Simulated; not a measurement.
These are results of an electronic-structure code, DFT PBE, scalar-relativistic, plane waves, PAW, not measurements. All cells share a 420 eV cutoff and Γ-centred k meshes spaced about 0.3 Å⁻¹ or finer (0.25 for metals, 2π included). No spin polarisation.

A search over trial structures of Tl₂Se gave this relaxed cell.

Space group P6_3/mmc (No. 194). a = 4.308 Å, b = 4.308 Å, c = 13.264 Å, α = 90.00°, β = 90.00°, γ = 120.00°
| atom | site | symmetry | x | y | z |
| --- | --- | --- | --- | --- | --- |
| Tl | 4f | 3m. | 0.3333 | 0.6667 | 0.3862 |
| Se | 2b | -6m2 | 0.0000 | 0.0000 | 0.2500 |

Question: Is this structure dynamically stable?

Answer: As far as tested, yes. The phonons on a 2×2×1 q mesh of the computed 6-atom cell show no imaginary mode. (Phonon run: 12×12×4 k mesh, Gaussian smearing of 0.10 eV.) After random moves of the atoms it relaxes back. The optical modes at Γ run from 17 to 138 cm⁻¹. Around Tl lie 3 Se at 3.07 Å; around Se lie 6 Tl at 3.07 Å.

Weakly bound directions are ill-defined at this level, which has no dispersion term. Spin–orbit coupling, which can matter for Tl, is left out. Phonons of metals hang on the k mesh and the smearing.

Wall-clock times, where recorded: PBE cell relaxation (6 atoms), 72 s on one thread; PBE phonon run, 11 min on 3 threads. They ran on Arm Neoverse V1. The times give a sense of scale, and aren't a controlled comparison. The hosts were shared, and the program was a development build.
